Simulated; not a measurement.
# MgSe: frozen-core PAW against all-electron methods

```
Mg Se
1.0
     0.00000    2.99794    2.99794
     2.99794    0.00000    2.99794
     2.99794    2.99794    0.00000
Mg Se
1 1
Direct
  0.00000 0.00000 0.00000
  0.25000 0.25000 0.25000
```

Atom numbers follow the list: Mg1, Se2.

The cell was built from the zincblende type and relaxed in the same program, and has space group F-43m; it needn't be a known or the stable phase.

Levels of theory: DFT, PBE, PAW with the program's default frozen-core files, scalar-relativistic; DFT, PBE, all-electron PAW with datasets made for the crystal, scalar-relativistic; DFT, PBE, all-electron LAPW, scalar-relativistic.

For PAW: a Γ-centred 10×10×10 k mesh, Fermi–Dirac smearing of 0.03 eV, cutoff 420 eV, no spin polarisation. The crystal-made all-electron datasets (AE datasets) take a cutoff of 160 eV at this cell. LAPW targets a basis error of 1 meV/atom. The runs share mesh, smearing and spin set-up. Plane-wave (PAW) pressures include the program's estimate of the Pulay term.

Stress and pressure are positive in compression.

Levels count from the top of the valence band.

| quantity | PAW | AE datasets | LAPW |
| --- | --- | --- | --- |
| pressure (GPa) | -0.02 | -0.01 | -0.01 |
| band gap (eV) | 2.542 | 2.537 | 2.537 |
| highest filled level at X (eV) | -1.068 | -1.069 | -1.069 |
| lowest empty level at X (eV) | 3.468 | 3.467 | 3.466 |
| highest filled level at U (eV) | -0.849 | -0.849 | -0.849 |
| lowest empty level at U (eV) | 4.315 | 4.313 | 4.313 |

PAW's pressure differs from the LAPW value by about 0.01 GPa or less.

Time and hardware: 3 timed runs behind this (inputs of 2 atoms) needed 9 to 19 s of wall time each, on one thread of Arm Neoverse V2. Launch command: `dft run input.yaml --threads 1 --pin off --max-ram 2048MiB --backend cpu --events-out ev --progress --plain --runs-dir out`. The hosts were shared, so the times are rough. The program was a development build.
